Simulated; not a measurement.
**Structures of ScMo$_{2}$: which is lowest?**

Plane-wave DFT with scalar-relativistic PAW potentials, cutoff 420 eV, Γ-centred meshes chosen by cell and gap, Gaussian smearing with energies taken to zero width. Every cell was relaxed (cell and atoms) in a run of its own, within the symmetry of its start. Functional: PBE.

Relaxed structures (starts from databases or built by putting these elements on another compound's sites):
A. P-3m1, 3 atoms in the computed cell, a = 4.580 Å, c = 2.841 Å; sites (symmetry × multiplicity) Sc -3m. × 1, Mo 3m. × 2; start: built
B. Immm, 3 atoms in the computed cell, a = 2.678 Å, b = 4.885 Å, c = 8.044 Å; sites (symmetry × multiplicity) Sc mmm × 2, Mo mm2 × 4; start: built

Question: Rank them by energy. Could pressure change the order?

Answer:
| structure | group | E − E(lowest) (meV/atom) | V (Å³/atom) | gap on mesh (eV) |
| --- | --- | --- | --- | --- |
| A | P-3m1 | 0.0 | 17.21 | 0.00 |
| B | Immm | 359 | 17.54 | 0.00 |

A is lowest, 359 meV/atom under B. The lowest is also the densest of these, so pressure wouldn't bring one of the others in at first order. Other structures may lie lower than all of these, and vibrations aren't counted.

Cost: of two timed runs behind this (PBE cell relaxation; inputs of 3 atoms), the shorter took 2.2 min of wall time and the longer 3.9 min, on one thread of AMD EPYC 7R43 (Zen 3) or Intel Xeon 6975P-C (Granite Rapids). The hosts were shared, and the program was a development build.
